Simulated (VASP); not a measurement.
# CdTe: ion-clamped dielectric tensor, by form of the calculation

CdTe, F-43m (no. 216), 2 atoms in the cell. PBEsol, ion-clamped dielectric tensor and Born charges; PAW potentials Te, Cd (PBE set).

| Form of the calculation | Ion-clamped dielectric constant, mean | Refractive index at zero frequency, mean | Time (s) |
|---|---|---|---|
| usual: local fields of Hartree and exchange-correlation potentials | 12.25 | 3.50 | 82 |
| Hartree local fields alone (LRPA) | 11.69 | 3.42 | 75 |
| momentum operator form (LNABLA) | 12.42 | 3.52 | 75 |

Limits: this functional's small gap, on a mesh that holds the zone centre, inflates the dielectric response, so the values lie over the material's own; there is no spin-orbit coupling, which changes the gap and with it the response.

## Input of the first row

INCAR:
```
SYSTEM = CdTe
  PREC = Accurate
  ENCUT = 360
  EDIFF = 1E-8
  ISMEAR = 0
  SIGMA = 0.02
  LREAL = .FALSE.
  LASPH = .TRUE.
  ALGO = Normal
  NELM = 120
  LWAVE = .FALSE.
  LCHARG = .FALSE.
  GGA = PS
  LEPSILON = .TRUE.
  KPAR = 2
```

KPOINTS:
```
k-points
0
Gamma
  8 8 8
```

POSCAR:
```
CdTe
1.0
    0.0000000000      3.2489395751      3.2489395751
    3.2489395751      0.0000000000      3.2489395751
    3.2489395751      3.2489395751      0.0000000000
Te Cd
1 1
Direct
    0.7500000000      0.7500000000      0.7500000000
    0.0000000000      0.0000000000      0.0000000000
```

Commands:
```
cat potpaw_PBE.64/Te/POTCAR potpaw_PBE.64/Cd/POTCAR > POTCAR
mpirun -np 2 vasp_std > vasp.out
```

Changes of the last row against the first:
```
+ LNABLA = True
```

VASP 6.6.1 took 82 s on 2 cores (Intel Xeon 6975P-C (Granite Rapids)), a shared host.
